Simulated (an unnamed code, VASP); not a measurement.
This is a calculation of AlCu for VASP 6.6.1.

The input INCAR:

```
PREC     = Accurate       # precision mode
ENCUT    = 520            # plane-wave cutoff, eV
EDIFF    = 1E-6           # SCF threshold, eV
ISMEAR   = -1             # smearing method
SIGMA    = 0.05           # smearing width, eV
LREAL    = False          # projectors in reciprocal space
LASPH    = True           # aspherical terms in the spheres
NELM     = 100            # most SCF steps
ALGO     = Normal         # electronic algorithm
ISIF     = 2              # what is computed and relaxed
LWAVE    = False          # write WAVECAR
LCHARG   = True           # write CHGCAR
GGA      = PE             # functional
LELF     = True           # ELF
LVHAR    = True         
NBANDS   = 14             # bands
```

KPOINTS

```
regular mesh
0
Gamma
  10 10 10
```

The input POSCAR:

```
AlCu
1.0
    0.0000000000      2.3019026256      2.2567672800
    2.3019026256      0.0000000000      2.2567672800
    2.3019026256      2.3019026256      0.0000000000
Al Cu
1 1
Direct
    0.7500000000      0.7500000000      0.7500000000
    0.0000000000      0.0000000000      0.0000000000
```

Potentials or basis: VASP PAW PBE potentials, release 64 (Al, Cu).

The run is started by

```bash
$ cat potpaw_PBE.64/Al/POTCAR potpaw_PBE.64/Cu/POTCAR > POTCAR
$ mpirun -np 1 vasp_std > vasp.out
```

Task: Translate it to the unnamed code. Potentials there: unnamed-code PAW.

Result: As run (the cutoff follows the program's own potentials):

input.yaml

```yaml
crystal:
  lattice:
    - [0.0, 2.3019026256, 2.25676728]
    - [2.3019026256, 0.0, 2.25676728]
    - [2.3019026256, 2.3019026256, 0.0]
  atoms:
    - { symbol: Al, position: [0.75, 0.75, 0.75] }
    - { symbol: Cu, position: [0.0, 0.0, 0.0] }
hamiltonian:
  xc: pbe
  pseudopotentials: { kind: paw }
kpoints:
  mp_grid: { grid: [10, 10, 10] }
scf:
  occupations: { method: fermi_dirac, width: 0.05 }
output:
  forces: true
  stress: true
  eigenvalues: true
```

Potentials or basis: unnamed-code PAW.

The run is started by

```sh
$ dft run input.yaml --threads 2 --pin off --max-ram 5632MiB --backend cpu --events-out ev --progress --plain --runs-dir out
```

Both were run:

|  | VASP | unnamed code | unnamed code less VASP |
| --- | --- | --- | --- |
| gap on the k mesh at the Fermi level (eV) | none | none | - |
| pressure (GPa) | 98.7 | 99.0 | +0.25 |
| largest component of the traceless stress (GPa) | 3.86 | 3.81 | -0.052 |

A gap of «none» marks a metal or a gap that the smearing closes. With one functional, cell and mesh, what is left measures potentials, basis and numerics. The two sets of potentials don't hold the same shells in valence.

Caveats: the cell as given lies far from equilibrium.

Time and hardware:

|  | VASP | unnamed code |
| --- | --- | --- |
| wall time | not given | 1.7 s |
| run on | 1 core | 2 threads |
| processor | Intel Xeon 6975P-C (Granite Rapids) | Arm Neoverse V2 |
| launch command | `mpirun -np 1 vasp_std > vasp.out` | `dft run input.yaml --threads 2 --pin off --max-ram 5632MiB --backend cpu --events-out ev --progress --plain --runs-dir out` |

Each time is that of a single run on a shared host, so it is rough. A time includes anything else that the run computed. The unnamed code was a development build. These times show the scale of the cost.
